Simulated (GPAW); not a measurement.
## TiAs in GPAW: convergence with density grid spacing (A)

Input of the first run (density grid spacing (A) 0.24); the others differ in this setting and in those tied to it:

Contents of run.py:

```python
from ase import Atoms
from ase.dft.bandgap import bandgap
from ase.io import write
from ase.units import GPa
from gpaw import GPAW, PW

atoms = Atoms(['Ti', 'As'],
              cell=[[3.19461, 0.0, 0.0],
                    [0.0, 3.19461, 0.0],
                    [0.0, 0.0, 3.19461]],
              scaled_positions=[[0.5, 0.5, 0.5],
                                [0.0, 0.0, 0.0]],
              pbc=True)

calc = GPAW(mode=PW(600),
            h=0.24,
            xc='MGGA_X_R2SCAN+MGGA_C_R2SCAN',
            kpts={'size': (8, 8, 8), 'gamma': True},
            occupations={'name': 'fermi-dirac', 'width': 0.05},
            nbands=19,
            convergence={'density': 1e-05, 'energy': 1e-05},
            maxiter=100,
            txt='gpaw.txt')
atoms.calc = calc
energy = atoms.get_potential_energy()
forces = atoms.get_forces()
stress = atoms.get_stress()
calc.write('gs.gpw')
write('result.traj', atoms)
print(f'Energy: {energy:.6f} eV')
print('Forces (eV/A):')
print(forces.round(4))
print('Stress (GPa):', (stress / GPa).round(3))
print('Fermi level:', round(calc.get_fermi_level(), 4), 'eV')
print(f'Gap: {bandgap(calc)[0]:.4f} eV, direct: {bandgap(calc, direct=True)[0]:.4f} eV')
```

Potentials or basis: GPAW PAW data sets (gpaw-data 1.2.1), pw.

Command:

```bash
$ OMP_NUM_THREADS=1 python run.py
```

The cell was built by a generator and needn't be a form met in nature.

Hardware: 1 thread of Arm Neoverse V1 (shared host).

The values tried are 0.24, 0.2, 0.17, 0.15, 0.13, 0.11, 0.09, loosest first. From which on does the energy stay within 1 meV/atom of the tightest run that finished?

From 0.17 on.

| density grid spacing (A) | energy less the tightest run, at zero smearing (meV/atom) | pressure (GPa) | SCF cycles | CPU time (s) | peak memory (GiB) |
| --- | --- | --- | --- | --- | --- |
| 0.24 | 4.12 | -1.67 | 14 | 28 | 0.25 |
| 0.2 | 1.15 | -1.51 | 15 | 31 | 0.25 |
| 0.17 | 0.56 | -1.51 | 14 | 44 | 0.25 |
| 0.15 | 0.24 | -1.51 | 14 | 98 | 0.26 |
| 0.13 | 0.20 | -1.51 | 14 | 88 | 0.27 |
| 0.11 | 0.06 | -1.51 | 14 | 190 | 0.29 |
| 0.09 | 0.00 | -1.50 | 14 | 300 | 0.34 |

Against the tightest run, the pressure stays within 0.1 GPa from 0.2 on. The tightest run that finished is the yardstick and may itself not be fully converged.

Caveat, for the tightest run too: the PAW data sets were made with another functional, which shifts forces and pressure a little.
